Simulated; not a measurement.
# 56-atom supercell of spinel ZnGa2O4, part 2 of 3

unnamed code, PAW.

### Step 3. HSE06 on the final geometry

Contents of in.yaml:

```yaml
crystal:
  lattice:
    - [8.340016, 0.000000, 0.000000]
    - [0.000000, 8.340016, 0.000000]
    - [0.000000, 0.000000, 8.340016]
  atoms:
    - { symbol: Zn, position: [0.875000, 0.375000, 0.375000] }
    - { symbol: Zn, position: [0.375000, 0.875000, 0.375000] }
    - { symbol: Zn, position: [0.375000, 0.375000, 0.875000] }
    - { symbol: Zn, position: [0.125000, 0.125000, 0.125000] }
    - { symbol: Zn, position: [0.875000, 0.875000, 0.875000] }
    - { symbol: Zn, position: [0.625000, 0.625000, 0.125000] }
    - { symbol: Zn, position: [0.625000, 0.125000, 0.625000] }
    - { symbol: Zn, position: [0.125000, 0.625000, 0.625000] }
    - { symbol: Ga, position: [0.500000, 0.000000, 0.000000] }
    - { symbol: Ga, position: [0.750000, 0.250000, 0.000000] }
    - { symbol: Ga, position: [0.750000, 0.000000, 0.250000] }
    - { symbol: Ga, position: [0.000000, 0.500000, 0.000000] }
    - { symbol: Ga, position: [0.250000, 0.750000, 0.000000] }
    - { symbol: Ga, position: [0.000000, 0.000000, 0.500000] }
    - { symbol: Ga, position: [0.500000, 0.500000, 0.500000] }
    - { symbol: Ga, position: [0.250000, 0.250000, 0.500000] }
    - { symbol: Ga, position: [0.250000, 0.500000, 0.250000] }
    - { symbol: Ga, position: [0.500000, 0.250000, 0.250000] }
    - { symbol: Ga, position: [0.750000, 0.750000, 0.500000] }
    - { symbol: Ga, position: [0.250000, 0.000000, 0.750000] }
    - { symbol: Ga, position: [0.750000, 0.500000, 0.750000] }
    - { symbol: Ga, position: [0.000000, 0.750000, 0.250000] }
    - { symbol: Ga, position: [0.000000, 0.250000, 0.750000] }
    - { symbol: Ga, position: [0.500000, 0.750000, 0.750000] }
    - { symbol: O, position: [0.511312, 0.011312, 0.238688] }
    - { symbol: O, position: [0.738688, 0.238688, 0.238688] }
    - { symbol: O, position: [0.511312, 0.238688, 0.011312] }
    - { symbol: O, position: [0.738688, 0.011312, 0.011312] }
    - { symbol: O, position: [0.011312, 0.511312, 0.238688] }
    - { symbol: O, position: [0.238688, 0.738688, 0.238688] }
    - { symbol: O, position: [0.011312, 0.738688, 0.011312] }
    - { symbol: O, position: [0.238688, 0.511312, 0.011312] }
    - { symbol: O, position: [0.011312, 0.011312, 0.738688] }
    - { symbol: O, position: [0.238688, 0.238688, 0.738688] }
    - { symbol: O, position: [0.011312, 0.238688, 0.511312] }
    - { symbol: O, position: [0.238688, 0.011312, 0.511312] }
    - { symbol: O, position: [0.261312, 0.261312, 0.261312] }
    - { symbol: O, position: [0.488688, 0.488688, 0.261312] }
    - { symbol: O, position: [0.488688, 0.261312, 0.488688] }
    - { symbol: O, position: [0.261312, 0.488688, 0.488688] }
    - { symbol: O, position: [0.511312, 0.511312, 0.738688] }
    - { symbol: O, position: [0.738688, 0.738688, 0.738688] }
    - { symbol: O, position: [0.511312, 0.738688, 0.511312] }
    - { symbol: O, position: [0.738688, 0.511312, 0.511312] }
    - { symbol: O, position: [0.761312, 0.761312, 0.261312] }
    - { symbol: O, position: [0.988688, 0.988688, 0.261312] }
    - { symbol: O, position: [0.988688, 0.761312, 0.488688] }
    - { symbol: O, position: [0.761312, 0.988688, 0.488688] }
    - { symbol: O, position: [0.761312, 0.261312, 0.761312] }
    - { symbol: O, position: [0.988688, 0.488688, 0.761312] }
    - { symbol: O, position: [0.988688, 0.261312, 0.988688] }
    - { symbol: O, position: [0.761312, 0.488688, 0.988688] }
    - { symbol: O, position: [0.261312, 0.761312, 0.761312] }
    - { symbol: O, position: [0.488688, 0.988688, 0.761312] }
    - { symbol: O, position: [0.488688, 0.761312, 0.988688] }
    - { symbol: O, position: [0.261312, 0.988688, 0.988688] }
kpoints:
  mp_grid: { grid: [1, 1, 1] }
hamiltonian:
  xc: hse06
scf:
  occupations: { method: fermi_dirac, width: 0.01 }
output:
  forces: true
  eigenvalues: true
  populations: true
  eigenstates: { kpoints: [[0, 0, 0]], e_range: [-6.0, 6.0], localisation: true }
  write_density: true
  write_potential: true
  elf: true
  volumetric_format: npy
```

Launch:

```
> dft run in.yaml --threads 8 --pin off --max-ram 15200MiB --runs-dir r --events-out ev --progress --plain
```

The log of the run:

```text
Pseudopotentials: kind: paw
Functional definition: HSE06
  parameter a = 0.25
  parameter omega = 0.11/bohr
  exchange = pbe_x - a*pbe_x_sr(omega) + a*exact_x_sr(omega)
  correlation = pbe_c
Crystal: 56 atoms, lattice volume = 580.097 Å³
Basis set: ecut = 420 eV, 11363 PW (Γ), exchange–correlation on 120×120×120 points (8 copies of the dense FFT grid, shifted against one another)
Bands: 304, of which v1, the nominal top of the filled ones, is band 248 counted from 1 (247 counted from 0)
Symmetry: 192 space group operations
Space group: Fd-3m (ITA 227), of the structure as read, at distance tolerance 8.3e-5 Å
k-points: 1
Non-local potential: Zn, projectors of the file, l = 0: 2, l = 1: 2, l = 2: 3, l = 3: 1
Non-local potential: Ga, projectors of the file, l = 0: 2, l = 1: 2, l = 2: 3, l = 3: 1
Non-local potential: O, projectors of the file, l = 0: 2, l = 1: 2, l = 2: 1
PAW form: soft (Blöchl's): semilocal exchange-correlation on the pseudo side does not see the compensation charge
PAW frozen core: Zn, regenerated for the run's functional, and the local potential with it (the file was generated under x = pbe(κ = 0.804, μ = 0.2195149727645171), c = pbe(β = 0.06672455060314922))
PAW frozen core: Ga, regenerated for the run's functional, and the local potential with it (the file was generated under x = pbe(κ = 0.804, μ = 0.2195149727645171), c = pbe(β = 0.06672455060314922))
PAW frozen core: O, regenerated for the run's functional, and the local potential with it (the file was generated under x = pbe(κ = 0.804, μ = 0.2195149727645171), c = pbe(β = 0.06672455060314922))
PAW one-centre angular grid: Zn, 590 points (default); XC on 64 Gauss nodes
PAW one-centre angular grid: Ga, 590 points (default); XC on 64 Gauss nodes
PAW one-centre angular grid: O, 110 points (default); XC on 96 Gauss nodes
Initial density: superposition of atomic densities (neutral atoms: chi_scale 0, normalization atom), corrected by the library's trained network
Initial wavefunctions: pseudopotential atomic-orbital guess
Functional: x = pbe(κ = 0.804, μ = 0.2195149727645171), c = pbe(β = 0.06672455060314922), warm-up for x = pbe(κ = 0.804, μ = 0.2195149727645171) + 0.25 (exact − pbe) at short range (hse, ω = 0.20786987370883472 Å⁻¹), c = pbe(β = 0.06672455060314922); HSE06 as pw.x's `hse` composes it (authors' and Libxc's form: `xc: wpbeh`)
SCF iter   1: F=—  HF=-105256.784557 eV  |F-HF|=—  |Δ(HF+E_count)|=         —  Δρ=1.55e-3  dr2=6.15e-3  ethr=1.77e-3  ⟨swp⟩=16.0  Hψ=1499  notcnv=0
preconditioner: auto → none  [insulator: Δε(μ)=2.783 eV  Ē_g=16.712 eV  σ=0.010 eV  W_gap=1.00  n_scr=178 (ndim 8)  ℏωp=34.3 eV  f_vac=0.027  D(μ)=0.00/eV (n_scr^D=0)]
SCF iter   2: F=—  HF=-105256.797767 eV  |F-HF|=—  |Δ(HF+E_count)|=   1.32e-2  Δρ=6.37e-4  dr2=7.82e-4  ethr=1.24e-6  ⟨swp⟩=17.0  Hψ=1237  notcnv=0  defer=2
SCF iter   3: F=-105256.799507 eV  HF=-105256.798848 eV  |F-HF|=6.58e-4  |Δ(HF+E_count)|=   1.08e-3  Δρ=3.07e-4  dr2=1.31e-4  ethr=1.58e-7  ⟨swp⟩=5.0  Hψ=716  notcnv=0
SCF 1 stopped early in 3 iterations: F = -105256.799507 eV  dr2 = 1.31e-4
Initial density: handed on by an earlier stage of this run
Initial wavefunctions: those handed on with the density
Functional: x = pbe(κ = 0.804, μ = 0.2195149727645171) + 0.25 (exact − pbe) at short range (hse, ω = 0.20786987370883472 Å⁻¹), c = pbe(β = 0.06672455060314922); HSE06 as pw.x's `hse` composes it (authors' and Libxc's form: `xc: wpbeh`)
Exchange kernel: α = 0.2500, screened, ω = 0.2079 Å⁻¹, Wigner–Seitz truncation, v(0) = 804.6724 eV·Å³, q-mesh 1×1×1, nearest image of the exchange supercell L = 8.34 Å, pair-density grid 48×48×48, without the augmentation charges, whose exchange is taken in its separable form (sized by the pseudopotential files, 54×54×54 at the most), smooth part of the exchange summed in real space on grids 44×44 [...]
Frozen-core exchange: fock
SCF iter   1: F=—  HF=-105262.010703 eV  |F-HF|=—  |Δ(HF+E_count)|=         —  Δρ=2.10e-2  dr2=1.18e0  ethr=2.64e-7  ⟨swp⟩=11.0  Hψ=1585  notcnv=0
preconditioner: auto → none  [insulator: Δε(μ)=4.580 eV  Ē_g=19.894 eV  σ=0.010 eV  W_gap=1.00  n_scr=178 (ndim 8)  ℏωp=34.3 eV  f_vac=0.026  D(μ)=0.00/eV (n_scr^D=0)]
SCF iter   2: F=—  HF=-105261.583104 eV  |F-HF|=—  |Δ(HF+E_count)|=   4.28e-1  Δρ=5.46e-3  dr2=9.86e-2  ethr=2.64e-7  ⟨swp⟩=5.0  Hψ=1309  notcnv=0
SCF iter   3: F=—  HF=-105261.817718 eV  |F-HF|=—  |Δ(HF+E_count)|=   2.35e-1  Δρ=5.43e-3  dr2=7.17e-2  ethr=2.64e-7  ⟨swp⟩=5.0  Hψ=1261  notcnv=0
SCF iter   4: F=—  HF=-105261.803955 eV  |F-HF|=—  |Δ(HF+E_count)|=   1.38e-2  Δρ=1.81e-3  dr2=7.09e-3  ethr=2.64e-7  ⟨swp⟩=4.0  Hψ=986  notcnv=0
SCF iter   5: F=—  HF=-105261.811633 eV  |F-HF|=—  |Δ(HF+E_count)|=   7.68e-3  Δρ=8.05e-4  dr2=2.47e-3  ethr=2.64e-7  ⟨swp⟩=4.0  Hψ=937  notcnv=0
SCF iter   6: F=—  HF=-105261.810864 eV  |F-HF|=—  |Δ(HF+E_count)|=   7.69e-4  Δρ=2.92e-4  dr2=5.36e-4  ethr=2.64e-7  ⟨swp⟩=4.0  Hψ=891  notcnv=0
iter 7 solved again at ethr=1.23e-9 eV; its pass at ethr=9.02e-8 eV (dr2=6.11e-6 eV) is discarded
SCF iter   7: F=-105261.810708 eV  HF=-105261.810696 eV  |F-HF|=1.22e-5  |Δ(HF+E_count)|=   1.69e-4  Δρ=3.23e-5  dr2=1.46e-5  ethr=1.23e-9  ⟨swp⟩=4.0  Hψ=1466  notcnv=0
eigensolver tolerance schedule: the retry pair's looser diagonalisation over-reported the residual by 0.35 of it (diagonalisation noise at 0.36 of the residual, at the tolerance the schedule requests for it); recorded, not acted on — ethr = c·dr2/N_el stays at c = 1.0e-1
SCF 2 stopped early in 7 iterations: F = -105261.810708 eV  dr2 = 1.46e-5
  Residual-converged pass: ⟨swp⟩=3.0  Hψ=682  notcnv=0  max |occ|·‖R‖ = 4.9e-6 eV (tolerance 6.7e-6 eV)  dr2=1.45e-5  dr2_onsite=6.19e-7  max |Δocc| = 0.0e0
hybrid outer 1: dexx = +2.927e-1 eV, tail = 7.46e-4 eV
SCF iter   1: F=—  HF=-105261.799819 eV  |F-HF|=—  |Δ(HF+E_count)|=         —  Δρ=5.47e-5  dr2=1.25e-5  ethr=7.53e-7  ⟨swp⟩=3.0  Hψ=702  notcnv=0
preconditioner: auto → none  [insulator: Δε(μ)=4.591 eV  Ē_g=19.766 eV  σ=0.010 eV  W_gap=1.00  n_scr=178 (ndim 8)  ℏωp=34.3 eV  f_vac=0.031  D(μ)=0.00/eV (n_scr^D=0)]
SCF iter   2: F=—  HF=-105261.799854 eV  |F-HF|=—  |Δ(HF+E_count)|=   3.47e-5  Δρ=2.74e-5  dr2=2.50e-6  ethr=2.00e-9  ⟨swp⟩=4.0  Hψ=1054  notcnv=0
SCF iter   3: F=—  HF=-105261.799854 eV  |F-HF|=—  |Δ(HF+E_count)|=   3.91e-7  Δρ=1.03e-5  dr2=2.01e-7  ethr=3.89e-10  ⟨swp⟩=4.0  Hψ=696  notcnv=0
SCF iter   4: F=-105261.799854 eV  HF=-105261.799854 eV  |F-HF|=8.13e-8  |Δ(HF+E_count)|=   8.01e-7  Δρ=5.07e-6  dr2=8.19e-8  ethr=3.10e-11  ⟨swp⟩=4.0  Hψ=984  notcnv=0
SCF 3 converged in 4 iterations: F = -105261.799854 eV  dr2 = 8.19e-8
  Residual-converged pass: ⟨swp⟩=3.0  Hψ=526  notcnv=0  max |occ|·‖R‖ = 2.2e-6 eV (tolerance 2.4e-6 eV)  dr2=8.18e-8  dr2_onsite=3.28e-8  max |Δocc| = 0.0e0
[... from here the SCF cycle lines were not kept, up to the last twenty ...]
hybrid outer 2: dexx = +1.527e-5 eV, tail = 4.51e-7 eV, Δε = 2.86e-3 eV (about 8.40e-5 eV left of the loop's levels), ΔF = 7.48e-4 eV/Å (tail 3.47e-4)
NSCF: frozen V_eff on 1 k-points
hybrid SCF converged: 2 outer / 11 inner (+3 warm-up), last move |dexx| = 1.53e-5 eV, tail = 4.51e-7 eV
Stability not checked: this state was not tested for a lower state beside it, because the functional holds exact exchange (a hybrid, or Hartree-Fock), whose exchange loop this test does not read (fock_operator; see scf.lower_state_search)
Free energy (F): -105261.799850 eV
Harris-Foulkes:  -105261.799850 eV  (|F-HF|=8.13e-8)
Internal energy: -105261.799850 eV  (E = F + TS)
E sigma→0 (E₀):  -105261.799850 eV
Fermi energy:    9.099085 eV
--- Per-component energies (eV) ---
  E_band       = -910.564974
  E_kinetic    = 8563.578694
  E_local      = -51805.444355  (includes V_loc(G=0)·N_el)
  E_nonlocal   = 13460.954300
  E_hartree    = 22894.939855
  E_xc         = -3623.744272
  E_vxc        = -3443.964644  (∫ρ·V_xc dr)
  E_exx        = -1739.023869  (= α·E_x^exact, valence–valence)
  E_paw        = -50951.050421  (= ΣΔE_a)
  E_vpaw       = -9997.606192  (= ΣTr[D̂ρ^β])
  E_aug_tail   = 0.075454  (compensation charges beyond the density's cutoff)
  E_ewald      = -42068.153394
  E_core_change = 6.068155  (= ΣΔE_core)
  E_smearing   = -0.000000  (= −TS)
  E_closure    = 0.000002  (closes the sum)
  Σ components = -105261.799850   (vs F -105261.799850, Δ=-1.46e-11)
--- Forces (eV/Å), atoms counted from 1 ---
  atom   1  Zn     0.00000000     0.00000000     0.00000000
  atom   2  Zn     0.00000000    -0.00000000    -0.00000000
  atom   3  Zn    -0.00000000     0.00000000    -0.00000000
  atom   4  Zn    -0.00000000     0.00000000    -0.00000000
  atom   5  Zn     0.00000000     0.00000000     0.00000000
  atom   6  Zn    -0.00000000     0.00000000     0.00000000
  atom   7  Zn     0.00000000     0.00000000     0.00000000
  atom   8  Zn     0.00000000     0.00000000    -0.00000000
  atom   9  Ga    -0.00000000     0.00000000     0.00000000
  atom  10  Ga    -0.00000000     0.00000000     0.00000000
  atom  11  Ga    -0.00000000     0.00000000    -0.00000000
  atom  12  Ga    -0.00000000     0.00000000     0.00000000
  atom  13  Ga     0.00000000    -0.00000000     0.00000000
  atom  14  Ga     0.00000000    -0.00000000     0.00000000
  atom  15  Ga    -0.00000000     0.00000000    -0.00000000
  atom  16  Ga    -0.00000000    -0.00000000     0.00000000
  atom  17  Ga    -0.00000000    -0.00000000     0.00000000
  atom  18  Ga    -0.00000000    -0.00000000     0.00000000
  atom  19  Ga     0.00000000     0.00000000     0.00000000
  atom  20  Ga    -0.00000000     0.00000000    -0.00000000
  atom  21  Ga    -0.00000000     0.00000000     0.00000000
  atom  22  Ga    -0.00000000     0.00000000    -0.00000000
  atom  23  Ga    -0.00000000     0.00000000     0.00000000
  atom  24  Ga    -0.00000000    -0.00000000     0.00000000
  atom  25  O      0.17514500     0.17514500    -0.17514500
  atom  26  O     -0.17514500    -0.17514500    -0.17514500
  atom  27  O      0.17514500    -0.17514500     0.17514500
  atom  28  O     -0.17514500     0.17514500     0.17514500
  atom  29  O      0.17514500     0.17514500    -0.17514500
  atom  30  O     -0.17514500    -0.17514500    -0.17514500
  atom  31  O      0.17514500    -0.17514500     0.17514500
  atom  32  O     -0.17514500     0.17514500     0.17514500
  atom  33  O      0.17514500     0.17514500    -0.17514500
  atom  34  O     -0.17514500    -0.17514500    -0.17514500
  atom  35  O      0.17514500    -0.17514500     0.17514500
  atom  36  O     -0.17514500     0.17514500     0.17514500
  atom  37  O      0.17514500     0.17514500     0.17514500
  atom  38  O     -0.17514500    -0.17514500     0.17514500
  atom  39  O     -0.17514500     0.17514500    -0.17514500
  atom  40  O      0.17514500    -0.17514500    -0.17514500
  atom  41  O      0.17514500     0.17514500    -0.17514500
  atom  42  O     -0.17514500    -0.17514500    -0.17514500
  atom  43  O      0.17514500    -0.17514500     0.17514500
  atom  44  O     -0.17514500     0.17514500     0.17514500
  atom  45  O      0.17514500     0.17514500     0.17514500
  atom  46  O     -0.17514500    -0.17514500     0.17514500
  atom  47  O     -0.17514500     0.17514500    -0.17514500
  atom  48  O      0.17514500    -0.17514500    -0.17514500
  atom  49  O      0.17514500     0.17514500     0.17514500
  atom  50  O     -0.17514500    -0.17514500     0.17514500
  atom  51  O     -0.17514500     0.17514500    -0.17514500
  atom  52  O      0.17514500    -0.17514500    -0.17514500
  atom  53  O      0.17514500     0.17514500     0.17514500
  atom  54  O     -0.17514500    -0.17514500     0.17514500
  atom  55  O     -0.17514500     0.17514500    -0.17514500
  atom  56  O      0.17514500    -0.17514500    -0.17514500
  max |Σ_I F_I| component: 9.16e-16 eV/Å
--- Band table (eV) ---
  k-point 0: bands = [... 236 lower levels ..., "6.7316", "6.7316", "6.7316", "6.7797", "6.7797", "6.7797", "6.7797", "6.7797", "6.7797", "6.7962", "6.7962", "6.7962", "11.3877", "14.9812", "14.9812", "14.9812", "15.0739", "15.0739", "15.0739", "15.0739", "15.0739", "15.0739", "15.6289", "16.3973", ... 44 higher levels ...]
--- Löwdin populations: 56 sites ---
  site symbol       q [e]
     0     Zn     10.4529
     1     Zn     10.4529
     2     Zn     10.4529
     3     Zn     10.4529
     4     Zn     10.4529
     5     Zn     10.4529
     6     Zn     10.4529
     7     Zn     10.4529
     8     Ga     11.9593
     9     Ga     11.9593
    10     Ga     11.9593
    11     Ga     11.9593
    12     Ga     11.9593
    13     Ga     11.9593
    14     Ga     11.9593
    15     Ga     11.9593
    16     Ga     11.9593
    17     Ga     11.9593
    18     Ga     11.9593
    19     Ga     11.9593
    20     Ga     11.9593
    21     Ga     11.9593
    22     Ga     11.9593
    23     Ga     11.9593
    24      O      6.8363
    25      O      6.8363
    26      O      6.8363
    27      O      6.8363
    28      O      6.8363
    29      O      6.8363
    30      O      6.8363
    31      O      6.8363
    32      O      6.8363
    33      O      6.8363
    34      O      6.8363
    35      O      6.8363
    36      O      6.8363
    37      O      6.8363
    38      O      6.8363
    39      O      6.8363
    40      O      6.8363
    41      O      6.8363
    42      O      6.8363
    43      O      6.8363
    44      O      6.8363
    45      O      6.8363
    46      O      6.8363
    47      O      6.8363
    48      O      6.8363
    49      O      6.8363
    50      O      6.8363
    51      O      6.8363
    52      O      6.8363
    53      O      6.8363
    54      O      6.8363
    55      O      6.8363
  spilling = 0.004571 (of n_electrons = 496.000000)
```

It took 78 s on 8 threads of Intel Xeon 6975P-C, shared host; peak memory 4 GiB.

At the Γ point alone the filled levels end at 6.796 eV and the empty ones begin at 11.388 eV, a spacing of 4.59 eV.

The states next to the gap (eigenstates.tsv), from the top filled level:

| level (eV) | spin | filling | atoms sharing it | main element | its share | largest atom |
| --- | --- | --- | --- | --- | --- | --- |
| -0.02 | both | 2.00 | 27.4 | O | 0.90 | – |
| -0.02 | both | 2.00 | 27.6 | O | 0.90 | – |
| -0.02 | both | 2.00 | 30.5 | O | 0.90 | – |
| -0.02 | both | 2.00 | 32.4 | O | 0.90 | – |
| 0.00 | both | 2.00 | 40.9 | O | 0.84 | – |
| 0.00 | both | 2.00 | 40.9 | O | 0.84 | – |
| 0.00 | both | 2.00 | 41.1 | O | 0.84 | – |
| 4.59 | both | 0.00 | 53.6 | O | 0.52 | – |

On these atoms HSE06 leaves forces up to 0.30 eV/Å (on O55), as they were relaxed at another level of theory (and may have been on other k points).

Density in a lattice plane of the grid's cell (edges 8.34 and 8.34 Å, at 0.000 of the third edge), which holds Ga and O.

Ten even steps from '0' (0.03 e/Å³) to '9' (53.41 e/Å³):
```
000000000000100000000000
000000000000000000000000
000000000000000000000000
000000100000000000000000
110002820001100000000000
000000100000000000000000
000000000000000000000000
000000000000000000000000
100000000000000000000000
920001100000000000110002
100000000000000000000000
000000000000000000000000
000000000000000000000000
000000000000000000100000
100000000000110002820001
000000000000000000100000
000000000000000000000000
000000000000000000000000
000000000000100000000000
000000110002920001100000
```
Columns run along the first of these edges and rows up along the second, over one cell in 24 and 20 even steps from the bottom left corner. Atoms in the plane (fractional): Ga at (0.50, 0.00), Ga at (0.75, 0.25), Ga at (0.00, 0.50), Ga at (0.25, 0.75), O at (0.51, 0.24), O at (0.74, 0.01), O at (0.01, 0.74), O at (0.24, 0.51), O at (0.99, 0.26), O at (0.76, 0.49), O at (0.49, 0.76), O at (0.26, 0.99).

ELF in the same plane.

Values, 12 rows by 12 columns:
```
0.08 0.03 0.53 0.82 0.64 0.13 0.14 0.12 0.53 0.73 0.22 0.09
0.76 0.53 0.12 0.13 0.12 0.64 0.85 0.53 0.03 0.07 0.09 0.22
0.43 0.82 0.13 0.15 0.13 0.82 0.43 0.73 0.07 0.02 0.07 0.73
0.85 0.64 0.12 0.13 0.12 0.53 0.76 0.22 0.09 0.07 0.03 0.53
0.14 0.13 0.64 0.82 0.53 0.03 0.08 0.09 0.22 0.73 0.53 0.12
0.36 0.14 0.85 0.43 0.76 0.08 0.02 0.08 0.76 0.43 0.85 0.14
0.14 0.12 0.53 0.73 0.22 0.09 0.08 0.03 0.53 0.82 0.64 0.13
0.85 0.53 0.03 0.07 0.09 0.22 0.76 0.53 0.12 0.13 0.12 0.64
0.43 0.73 0.07 0.02 0.07 0.73 0.43 0.82 0.13 0.15 0.13 0.82
0.76 0.22 0.09 0.07 0.03 0.53 0.85 0.64 0.12 0.13 0.12 0.53
0.08 0.09 0.22 0.73 0.53 0.12 0.14 0.13 0.64 0.82 0.53 0.03
0.02 0.08 0.76 0.43 0.85 0.14 0.36 0.14 0.85 0.43 0.76 0.08
```
Columns run along the first of these edges and rows up along the second, over one cell in 12 and 12 even steps from the bottom left corner. Atoms in the plane (fractional): Ga at (0.50, 0.00), Ga at (0.75, 0.25), Ga at (0.00, 0.50), Ga at (0.25, 0.75), O at (0.51, 0.24), O at (0.74, 0.01), O at (0.01, 0.74), O at (0.24, 0.51), O at (0.99, 0.26), O at (0.76, 0.49), O at (0.49, 0.76), O at (0.26, 0.99).

Both are smooth fields of the valence electrons: close to the nuclei they are not physical.

Maxima of ELF outside the ion cores: 0.85 in the shell around O, 0.6 Å from O; 0.85 on the O–Ga line, 0.7 Å from O.

(Continued in part 3 of 3.)
